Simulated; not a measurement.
Level of theory: DFT PBE, scalar-relativistic, plane waves, PAW. Settings: cutoff 420 eV, Γ-centred meshes spaced at most about 0.3 Å⁻¹, and about 0.25 Å⁻¹ or finer for metals (2π included), Gaussian smearing. No spin polarisation.

These are static total energies at zero pressure.

**Question.** Order these relaxed structures of ZnBi₂O₂ by energy, lowest first, with the energy over the lowest of them.
A.

```cif
data_structure
_symmetry_space_group_name_H-M 'Ibam'
_symmetry_Int_Tables_number 72
_cell_length_a 6.8609
_cell_length_b 12.0964
_cell_length_c 5.8732
_cell_angle_alpha 90.000
_cell_angle_beta 90.000
_cell_angle_gamma 90.000
_cell_volume 487.43
loop_
_atom_site_label
_atom_site_type_symbol
_atom_site_symmetry_multiplicity
_atom_site_Wyckoff_symbol
_atom_site_fract_x
_atom_site_fract_y
_atom_site_fract_z
_atom_site_occupancy
Zn1 Zn 4 a 0.00000 0.00000 0.75000 1
Bi1 Bi 8 j 0.88850 0.73608 0.00000 1
O1 O 8 j 0.87573 0.91247 0.00000 1
```

B.

```cif
data_structure
_symmetry_space_group_name_H-M 'Pbam'
_symmetry_Int_Tables_number 55
_cell_length_a 4.6499
_cell_length_b 10.7995
_cell_length_c 4.6444
_cell_angle_alpha 90.000
_cell_angle_beta 90.000
_cell_angle_gamma 90.000
_cell_volume 233.23
loop_
_atom_site_label
_atom_site_type_symbol
_atom_site_symmetry_multiplicity
_atom_site_Wyckoff_symbol
_atom_site_fract_x
_atom_site_fract_y
_atom_site_fract_z
_atom_site_occupancy
Zn1 Zn 2 a 0.00000 0.00000 0.00000 1
Bi1 Bi 4 h 0.14394 0.34731 0.50000 1
O1 O 4 g 0.73967 0.12345 0.00000 1
```

**Answer.** A (0 meV/atom), B (148 meV/atom). Forms: A Ibam; B Pbam. Counting O atoms around Bi and Zn (those within 1.25 times the shortest such distance or 1.15 times the sum of covalent radii, 1.27 where that leaves under three): A has Zn 4, Bi 1; B has Zn 2, Bi 2. Both come from invented guesses.

Spin–orbit coupling, which can matter for Bi, is left out. Cells relaxed within their symmetry can be saddle points. Some types were kept out of the candidates beforehand, so the set may lack a known form.
